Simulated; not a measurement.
ZrS: reading a single point

```yaml
crystal:
  lattice:
    - [1.93462, 3.35086, 0.00000]
    - [-1.93462, 3.35086, 0.00000]
    - [0.00000, 0.00000, 6.34401]
  atoms:
    - { symbol: Zr, position: [0.33333, 0.33333, 0.00000] }
    - { symbol: Zr, position: [0.66667, 0.66667, 0.50000] }
    - { symbol: S, position: [0.33333, 0.33333, 0.37500] }
    - { symbol: S, position: [0.66667, 0.66667, 0.87500] }
```

Single point with PBE, no spin polarisation. Cutoff 420 eV, PAW datasets, 10×10×6 Γ-centred k mesh, fermi-dirac filling (width 0.1 eV).

**Question.** Metal or insulator?

**Answer.** It is a metal, with about 2.6 states/eV a cell as the mean within 0.25 eV of the Fermi level, mostly Zr d (83 %).

**Question.** Give the Bader charges.

**Answer.** Bader charges in e: Zr +1.52, S -1.52. In the mean Zr gives up most and S takes most.

**Question.** What does the stress say?

**Answer.** The pressure is 17.6 GPa (compression positive), so with the atoms held at these fractions the cell would first expand.

**Question.** Describe some of the short contacts.

**Answer.** Zr–S at 2.37 Å: least valence density 0.59 e/Å³ and ELF 0.36 there. Both are smooth PAW fields, read partly inside the augmentation spheres.

Origin: a known structure type with other elements, at an estimated volume, so it need not be a known compound. Caveats: many states at the Fermi level without spin polarisation, so a magnetic state may lie lower; atoms or cell far from equilibrium.

Cost: the run behind this (4 atoms in its input) took 42 s of wall time on one thread (processor not recorded). The program was a development build.
